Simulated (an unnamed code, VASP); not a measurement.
# One calculation of BeSe, two programs

Contents of POSCAR:

```
BeSe
1.0
    3.5786368301      0.0000000000      0.0000000000
   -1.7893184150      3.0991904058      0.0000000000
    0.0000000000      0.0000000000      7.2282676457
Be Se
2 2
Direct
    0.3333333333      0.6666666667      0.2500000000
    0.6666666667      0.3333333333      0.7500000000
    0.6666666667      0.3333333333      0.2500000000
    0.3333333333      0.6666666667      0.7500000000
```

Contents of INCAR.step1:

```
SYSTEM = BeSe
PREC     = Accurate       ! precision mode
ENCUT    = 520            ! plane-wave cutoff, eV
ISMEAR   = 0              ! smearing method
SIGMA    = 0.01           ! smearing width, eV
LREAL    = .False.        ! projectors in reciprocal space
LASPH    = .True.         ! aspherical terms in the spheres
NELM     = 100            ! most SCF steps
NBANDS   = 16             ! bands
GGA      = PE             ! functional
ALGO     = Normal         ! electronic algorithm
EDIFF    = 1E-4           ! SCF threshold, eV
LWAVE    = .True.         ! write WAVECAR
LCHARG   = .False.        ! write CHGCAR
```

The input INCAR.step2:

```
SYSTEM = BeSe
PREC     = Accurate       ! precision mode
ENCUT    = 520            ! plane-wave cutoff, eV
EDIFF    = 1E-7           ! SCF threshold, eV
ISMEAR   = 0              ! smearing method
SIGMA    = 0.01           ! smearing width, eV
LREAL    = .False.        ! projectors in reciprocal space
LASPH    = .True.         ! aspherical terms in the spheres
NELM     = 100            ! most SCF steps
ALGO     = Normal         ! electronic algorithm
ISIF     = 2              ! what is computed and relaxed
LWAVE    = .False.        ! write WAVECAR
LCHARG   = .False.        ! write CHGCAR
METAGGA  = R2SCAN         ! meta-GGA
LMIXTAU  = .True.       
NBANDS   = 16             ! bands
ISTART   = 1
```

KPOINTS

```
regular mesh
0
Gamma
  12 12 4
  0 0 0
```

Input for the unnamed code:

```yaml
crystal:
  lattice:
    - [3.5786368301, 0.0, 0.0]
    - [-1.789318415, 3.0991904058, 0.0]
    - [0.0, 0.0, 7.2282676457]
  atoms:
    - { symbol: Be, position: [0.3333333333, 0.6666666667, 0.25] }
    - { symbol: Be, position: [0.6666666667, 0.3333333333, 0.75] }
    - { symbol: Se, position: [0.6666666667, 0.3333333333, 0.25] }
    - { symbol: Se, position: [0.3333333333, 0.6666666667, 0.75] }
kpoints:
  mp_grid: { grid: [12, 12, 4] }
  band_path:
    path:
      - [0.0, 0.0, 0.0]
      - [0.5, 0.0, 0.0]
      - [0.3333333333, 0.3333333333, 0.0]
      - [0.0, 0.0, 0.5]
      - [0.5, 0.0, 0.5]
      - [0.3333333333, 0.3333333333, 0.5]
      - [0.0, -0.5, 0.25]
      - [0.223958, 0.229167, 0.0]
      - [0.0, -0.5, 0.317708]
    npoints: 1
hamiltonian:
  xc: r2scan
scf:
  occupations: { method: fixed }
  n_extra_bands: 5
output:
  forces: true
  stress: true
  eigenvalues: true
```

Change from the starting cell: hydrostatic strain -2.4%.

Alike in both runs: task single point; functional r2SCAN; k mesh 12 × 12 × 4; no spin polarisation.

|  | VASP | unnamed code |
| --- | --- | --- |
| version | VASP 6.6.1 | unnamed code |
| potentials or method | VASP PAW PBE potentials, release 64 (Be, Se) | plane waves, PAW |
| plane-wave cutoff (eV) | 520 | 500 |
| occupations | gaussian, width 0.01 eV | fixed |
| valence electrons in the cell | 16 | 36 |

```csv
,VASP,unnamed code,unnamed code less VASP
gap on the k mesh at the Fermi level (eV),3.88,3.88,+0.001
pressure (GPa),5.2,5.1,-0.05
largest component of the traceless stress (GPa),4.42,4.38,-0.038
```

The two sets of potentials don't hold the same shells in valence.

Caveats: the PAW data sets were made with another functional, which shifts forces and pressure a little (VASP). A k mesh can miss the band edges.

Cost of the runs:

|  | unnamed code | VASP |
| --- | --- | --- |
| wall time | 2.8 s | not given |
| run on | 4 threads | 1 core |
| processor | Intel Xeon Platinum 8375C (Ice Lake) | Intel Xeon Platinum 8488C (Sapphire Rapids) |
| launch command | `dft run input.yaml --threads 4 --pin off --max-ram 3686MiB --backend cpu --events-out ev --progress --plain --runs-dir out` | `mpirun -np 1 vasp_std > vasp.out` |

Each run was timed once on a shared host, so it is rough. A run may also have computed things that aren't shown. The unnamed code was a development build. These times show the scale of the cost.
